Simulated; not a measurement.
# Formation energy of EuSe (rocksalt structure)

The computed numbers are results of PBE, scalar-relativistic (collinear spin) in a plane-wave PAW code at 420 eV, Γ-centred 10×10×10 mesh, 0.05 eV Gaussian smearing. The datasets are the program's generated set soft_2.

The start was a prototype's sites filled with these elements; the Crystallography Open Database holds the compound in this structure.

Symmetry: Fm-3m, No. 225, cubic system. Conventional cell: a = 6.108 Å, b = 6.108 Å, c = 6.108 Å, α = 90.00°, β = 90.00°, γ = 90.00°. Eu (site symmetry m-3m) has 6 Se at 3.05 Å as nearest neighbours. Se (site symmetry m-3m) is surrounded by 6 Eu at 3.05 Å. (Shells end 15 % past the nearest neighbour.)

The elements were computed in their standard states with the same datasets, cutoff and functional. The compound's run is ferromagnetic, with site spin moments Eu 6.79; Se -0.06 μB. Absolute energies hang on the potentials; compare differences alone.

Energy of the relaxed cell (2 atoms, smearing extrapolated to zero): -14239.660 eV. Elements, in eV/atom: Eu -8766.469, Se -5469.079.

**Question.** What is the formation energy?

**Answer.** [-14239.660 − (1 × -8766.469 + 1 × -5469.079)] / 2 = -2.06 eV/atom, or -198 kJ per mole of atoms.

The value is for 0 K, without zero-point energy. Uncorrected semilocal values for oxides, chalcogenides and halides often miss by tenths of an eV an atom. A negative value shows stability against the elements alone, not against other compounds or structures.

Bader charges against formal ones: Eu +1.39 (+2), Se −1.39 (−2). The cations give up 70 % of the formal charge; Bader charges stay under formal ones because the anions' density reaches into the cations' basins.

Formal charges Eu²⁺, Se²⁻ leave Eu²⁺ with an open 4f⁷ shell. Exchange should fill one spin channel of a half-filled shell and leave an insulator, so a metal points to the functional or the structure. The run still finds no gap: within 0.1 eV of the Fermi level the projected states are 84 % Eu 4f.

Without a U or exact exchange the f states pile up at the Fermi level, so the metal found here may be the functional's error. Scalar-relativistic only: spin–orbit splittings of the heavy atoms' levels are missing. The run wasn't fully tested for a lower electronic state. Site moments are of spin, integrated over atomic spheres. The relaxed cell is 4 % smaller in volume than the cell of this structure in the Crystallography Open Database (29.66 Å³/atom, 1963).

Time and hardware: the run behind this (2 atoms in its input, 2 SCF iterations) needed 15 s of wall time on 2 threads of Arm Neoverse V2, with a peak memory of 0.5 GiB. The command was `dft run input.yaml --threads 2 --pin off --max-ram 2662MiB --backend cpu --events-out ev --progress --plain --runs-dir out`. The host was shared, and the program was a development build.
